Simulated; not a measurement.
All numbers below come from an electronic-structure code, DFT PBE, scalar-relativistic, plane waves, PAW. All cells share a 420 eV cutoff and Γ-centred k meshes spaced about 0.3 Å⁻¹ or finer (0.25 for metals, 2π included). Collinear spin where magnetic atoms keep a moment.

These are static total energies at zero pressure.

Two forms of MnB3C3 were relaxed alike.

1. (ferromagnetic moments up to 2.7 μB)

```xyz
7
Lattice="2.7168 0.0000 0.0000 -1.3584 2.3528 0.0000 0.0000 0.0000 11.7731" Properties=species:S:1:pos:R:3 pbc="T T T"
Mn    0.0000    0.0000    0.0000
B     1.3584    0.7843    5.8865
B     0.0000    1.5685   10.0318
B     0.0000    1.5685    1.7413
C     0.0000    1.5685    5.8865
C     1.3584    0.7843   10.0899
C     1.3584    0.7843    1.6832
```

2. (ferromagnetic moments up to 1.6 μB)

```xyz
7
Lattice="4.7021 0.0000 0.0000 -2.3511 4.0722 0.0000 0.0000 0.0000 3.0377" Properties=species:S:1:pos:R:3 pbc="T T T"
Mn    0.0000    0.0000    0.0000
B     1.6119    0.0000    1.5188
B    -0.8060    1.3960    1.5188
B     1.5451    2.6762    1.5188
C     0.7578    1.3125    1.5188
C    -1.5933    2.7597    1.5188
C     3.1866    0.0000    1.5188
```

Question: Which would you expect to be lower, and how large is the difference?

Answer: Cell 2 is lower, by 198 meV/atom. Cell 1 has space group P-6m2 (No. 187), 10.8 Å³/atom and no gap on its mesh; cell 2 has space group P-62m (No. 189), 8.3 Å³/atom and no gap. In cell 1, Mn is surrounded by 6 C at 2.30 Å and 6 B at 2.34 Å; B on a site of symmetry -6m2 has 3 C at 1.57 Å; C on a site of symmetry -6m2 has 3 B at 1.57 Å; 2 more sites not described. In cell 2, around Mn lie 6 C at 2.15 Å and 6 B at 2.21 Å; around B lie 3 C at 1.57 Å and 2 Mn at 2.21 Å; around C lie 3 B at 1.57 Å and 2 Mn at 2.15 Å. Both come from trial cells of a structure search, whose lowest cell (P6_3/mcm, 8.3 Å³/atom) lies 14 meV/atom below the lower of the two.

Weakly bound directions are ill-defined at this level, which has no dispersion term (P-6m2), and this can change margins and order among such cells. Another magnetic order may lie lower. Cells relaxed within their symmetry can be saddle points. Some types were kept out of the candidates beforehand, so the set may lack a known form.

Run times: 3 of the runs behind this (PBE cell relaxation; inputs of 7 to 14 atoms) took 55 s to 4.6 min of wall time each, on one thread of Arm Neoverse V2. Launch command: `dft run input.yaml --threads 1 --pin off --max-ram 2560MiB --backend cpu --events-out ev --progress --plain --runs-dir out`. The hosts were shared, and the program was a development build.
